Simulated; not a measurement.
# Structure search for ScF5

All numbers below come from DFT PBE, scalar-relativistic, plane waves, PAW. Settings: cutoff 420 eV, Γ-centred meshes spaced at most about 0.3 Å⁻¹, and about 0.25 Å⁻¹ or finer for metals (2π included), Gaussian smearing. Spin is collinear.

Formation energies are uncorrected and refer to the elements' standard structures at the same level (F₂ as a molecule).

These are static total energies at zero pressure. Only the structures computed here compete, so a lower one can exist. No dispersion correction is applied, so the spacing and binding between layers, chains or molecules are poorly described (P6/mmm at 17.7 Å³/atom, P-62m, P6/mmm at 11.2 Å³/atom, P4/mmm), and this can change margins and order among such cells. The magnetic state reached may not be the lowest.

Invented guesses were relaxed alike, and ends that match in structure, energy and magnetic state were merged. ΔE counts from the first row. Coordination counts F atoms around Sc (those within 1.25 times the shortest such distance or 1.15 times the sum of covalent radii; a plus sign parts nearer from farther groups). The ends were matched against large subsets of the Crystallography Open Database and the Materials Project, so a missing match doesn't prove that a structure is unreported.

```tsv
#	reached from	type and space group	atoms	Å³/atom	coordination	ΔE (meV/atom)	gap on mesh (eV)	moments	in databases
1	random cell	P6/mmm (No. 191)	6	17.7	Sc 2+6	0	0.00	parallel, 0.4 μB	no match
2	Mg5Cu type (P-62m)	P-62m (No. 189)	6	15.5	Sc 6	138	0.00	parallel, 0.9 μB	no match
3	DyFe5 type (P6/mmm)	P6/mmm (No. 191)	6	11.2	Sc 6	505	0.00	parallel, 0.2 μB	no match
4	random cell	P4/mmm (No. 123)	6	14.3	Sc 4	553	0.00	parallel, 0.4 μB	no match
5	HfNi5 type (F-43m)	F-43m (No. 216)	6	9.9	Sc 16	571	0.00	parallel, 0.5 μB	no match
```

The lowest: Space group P6/mmm (No. 191), hexagonal, a = 4.503 Å, c = 6.064 Å. Around Sc lie 2 F at 1.91 Å and 6 F at 2.25 Å; around F on a site of symmetry 6mm lie 1 Sc at 1.91 Å, 1 F at 2.24 Å and 6 F at 2.96 Å; F on a site of symmetry mmm has 4 F at 2.25 Å, 2 Sc at 2.25 Å and 4 F at 2.96 Å. Its energy over the elements is −2.26 eV/atom. A negative formation energy is needed for stability but isn't enough: competing phases decide. An observed structure of this formula, if there is one, may be missing.

```
CELL_PARAMETERS angstrom
4.50317 0.00000 0.00000
-2.25159 3.89986 0.00000
0.00000 0.00000 6.06382
ATOMIC_POSITIONS crystal
Sc 0.00000 0.00000 0.50000
F 0.00000 0.00000 0.81563
F 0.00000 0.00000 0.18438
F 0.50000 0.00000 0.50000
F 0.00000 0.50000 0.50000
F 0.50000 0.50000 0.50000
```

The second: Space group P-62m (No. 189), hexagonal, a = 5.993 Å, c = 2.983 Å. Around Sc lie 6 F at 2.07 Å, 2 Sc at 2.98 Å and 6 F at 3.46 Å; around F on a site of symmetry m2m lie 2 Sc at 2.07 Å, 2 F at 2.47 Å and 4 F at 2.77 Å; F on a site of symmetry -6 is surrounded by 6 F at 2.77 Å, 2 F at 2.98 Å, 3 F at 3.46 Å and 3 Sc at 3.46 Å (long contacts). Counting F atoms around Sc, the first has Sc 2+6 and the second has Sc 6. Cells relaxed within their symmetry can be saddle points.

```cif
data_structure
_symmetry_space_group_name_H-M 'P-62m'
_symmetry_Int_Tables_number 189
_cell_length_a 5.9928
_cell_length_b 5.9928
_cell_length_c 2.9834
_cell_angle_alpha 90.000
_cell_angle_beta 90.000
_cell_angle_gamma 120.000
_cell_volume 92.79
loop_
_atom_site_label
_atom_site_type_symbol
_atom_site_symmetry_multiplicity
_atom_site_Wyckoff_symbol
_atom_site_fract_x
_atom_site_fract_y
_atom_site_fract_z
_atom_site_occupancy
Sc1 Sc 1 b 0.00000 0.00000 0.50000 1
F1 F 3 f 0.23840 0.00000 0.00000 1
F2 F 2 d 0.66667 0.33333 0.50000 1
```

Some structure types and database cells were kept out of the candidates from the start, so a known form may be missing.
